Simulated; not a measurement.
# Two runs on AgI

The cell was built from the rocksalt type and relaxed in the same program; it needn't be a known or the stable phase. The listed cell was then made from it by scaling, straining or moving an atom.

First run: DFT, PBE, all-electron LAPW, scalar-relativistic.

Command: `dft run input.yaml --threads 1 --pin off --max-ram 2048MiB --backend cpu --events-out ev --progress --plain --runs-dir out` The run took 20 s on 1 thread of Arm Neoverse V2 (shared host), peak memory 0.43 GiB.

```yaml
crystal:
  lattice:
    - [0.0, 3.0477746129, 3.0477746129]
    - [3.0477746129, 0.0, 3.0477746129]
    - [3.0477746129, 3.0477746129, 0.0]
  atoms:
    - { symbol: Ag, position: [0.0, 0.0, 0.0] }
    - { symbol: I, position: [0.5, 0.5, 0.5] }
kpoints:
  mp_grid: { grid: [11, 11, 11] }
scf:
  occupations: { method: fermi_dirac, width: 0.08 }
hamiltonian:
  xc: pbe
  pseudopotentials: { kind: all_electron, lapw: { basis_error: 0.00025 } }
output:
  forces: true
  stress: true
  eigenvalues: true
```

Result: converged; pressure 1.16 GPa; gap on the k mesh 0.75 eV (the mesh can miss the band edges); 7 SCF iterations.

No spin–orbit coupling, which matters for the heavy atoms here.

The input is then changed:

```diff
@@ -10,8 +10,9 @@
   mp_grid: { grid: [11, 11, 11] }
 scf:
-  occupations: { method: fermi_dirac, width: 0.08 }
+  occupations: { method: cold, width: 0.001 }
 hamiltonian:
   xc: pbe
   pseudopotentials: { kind: all_electron, lapw: { basis_error: 0.00025 } }
+  dispersion: d3bjatm
 output:
   forces: true
```

(1) What does the second run give?

## Answers

(1) It converged; pressure -0.95 GPa; gap on the k mesh 0.75 eV (the mesh can miss the band edges); 7 SCF iterations.
